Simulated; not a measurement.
ThSeO from a semilocal functional to hybrids

```cif
data_structure
_symmetry_space_group_name_H-M 'P4/nmm:1'
_symmetry_Int_Tables_number 129
_cell_length_a 4.0281
_cell_length_b 4.0281
_cell_length_c 7.0646
_cell_angle_alpha 90.000
_cell_angle_beta 90.000
_cell_angle_gamma 90.000
_cell_volume 114.63
loop_
_atom_site_label
_atom_site_type_symbol
_atom_site_symmetry_multiplicity
_atom_site_Wyckoff_symbol
_atom_site_fract_x
_atom_site_fract_y
_atom_site_fract_z
_atom_site_occupancy
Th1 Th 2 c 0.50000 0.00000 0.18818 1
O1 O 2 a 0.00000 0.00000 0.00000 1
Se1 Se 2 c 0.50000 0.00000 0.63578 1
```

All runs: unnamed code, plane waves and PAW, scalar-relativistic (no spin–orbit coupling), 4×4×2 k-mesh, Gaussian smearing of 0.05 eV, no spin polarisation. Semilocal reference PBE: gap 0.75 eV, pressure 1.3 GPa. The hybrids carry no U.

Problem. How do gap and pressure depend on the exact exchange?

Solution. 
```csv
functional,gap,pressure (GPa),cutoff (eV),core-seconds
HSE06-type hybrid with a screening parameter of 0.6 Å⁻¹,1.05 eV,-0.3,420,94
PBE0-type hybrid with an exact-exchange fraction taken as 1/ε∞,1.44 eV,0.1,420,180
B3LYP,2.14 eV,4.6,420,92
PBE0-type hybrid with an exact-exchange fraction of 0.35,2.85 eV,-1.9,420,110
```

In the PBE0 form the gap grows almost linearly with the exact-exchange fraction, by 0.60 eV for each tenth. The dielectric-dependent PBE0 form takes the fraction 0.118 = 1/ε∞, that is ε∞ = 8.4. On shared hosts the hybrid runs at the reference's cutoff took roughly 14 to 28 times the core time of the semilocal one on the same mesh, with some more bands.

Caveats: core times come from shared hosts and scatter; gaps are read on a coarse mesh; stress loosely converged; the cell was built from a structure type's sites at the measured volume.

Hardware for the timed runs behind this: 8 threads of Arm Neoverse V1. The machines were shared, and the program was a development build.
